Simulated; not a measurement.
The calculation used DFT PBE, scalar-relativistic, plane waves, PAW. Settings: cutoff 420 eV, Γ-centred meshes spaced at most about 0.3 Å⁻¹ (2π included), Gaussian smearing. No spin polarisation.

Each guess is relaxed in cell and atoms at zero pressure, on a coarse mesh first where it starts far from rest and then on a converged one. The steps can't lower the symmetry of the start, but it can rise. Energies are static (0 K, no zero-point motion).

Two unrelaxed guesses for Sn₂PbO₃:

A.

```
Sn Pb O
1.0
     3.91066    0.00000    0.00000
     0.00000    3.91066    0.00000
     0.00000    0.00000   14.95080
Sn Pb O
4 2 6
Direct
  0.50000 0.50000 0.41230
  0.00000 0.00000 0.25437
  0.00000 0.00000 0.58770
  0.00000 0.00000 0.92103
  0.50000 0.50000 0.07897
  0.50000 0.50000 0.74563
  0.00000 0.50000 0.00000
  0.00000 0.50000 0.33333
  0.00000 0.50000 0.66667
  0.50000 0.00000 0.00000
  0.50000 0.00000 0.33333
  0.50000 0.00000 0.66667
```

B.

```
Sn Pb O
1.0
     3.90347    0.00000    0.00000
     0.00000    3.90347    0.00000
     0.00000    0.00000   15.00587
Sn Pb O
4 2 6
Cartesian
  0.0000 1.9517 13.6822
  0.0000 1.9517 8.6803
  1.9517 0.0000 1.3237
  1.9517 0.0000 6.3256
  0.0000 1.9517 3.6782
  1.9517 0.0000 11.3276
  1.9517 1.9517 12.5048
  1.9517 1.9517 2.5010
  1.9517 1.9517 7.5029
  0.0000 0.0000 12.5048
  0.0000 0.0000 2.5010
  0.0000 0.0000 7.5029
```

Task: Do they relax into the same structure? If not, which is lower?

Result: No. A ends lower, by 12 meV/atom. A: P4mm at 19.1 Å³/atom → P4mm at 20.1 Å³/atom; B: P4/nmm at 19.1 Å³/atom → P4/nmm at 20.4 Å³/atom. Counting O atoms around Pb and Sn (those within 1.25 times the shortest such distance or 1.15 times the sum of covalent radii, 1.27 where that leaves under three), the end of A and the end of B both have Sn 4, Pb 4. End of A. Conventional cell: a = 3.920 Å, c = 15.661 Å. Sn on its first site has 4 O at 2.29 Å; around Pb on its first site lie 4 O at 2.35 Å; around O on its first site lie 4 Sn at 2.24–2.29 Å and 4 O at 2.77 Å; 6 more sites not described. End of B. Conventional cell: a = 3.924 Å, c = 15.903 Å. Sn on its first site is surrounded by 4 O at 2.27 Å; Pb is surrounded by 4 O at 2.32 Å; O on a site of symmetry 2mm is surrounded by 2 Sn at 2.27 Å, 2 Pb at 2.32 Å and 4 O at 2.77 Å; 2 more sites not described.

Cells without such a test can be saddle points. Shaken at random and relaxed again, the end of B came back. Neither end is the lowest form computed: that has space group Pmmn (No. 59) and lies 14 meV/atom below the better end. Weakly bound directions are ill-defined at this level, which has no dispersion term (P4mm, P4/nmm), and this can change margins and order among such cells. Spin–orbit coupling, which can matter for Pb, is left out. Some structure types and database cells were kept out of the candidates from the start, so a known form may be missing.
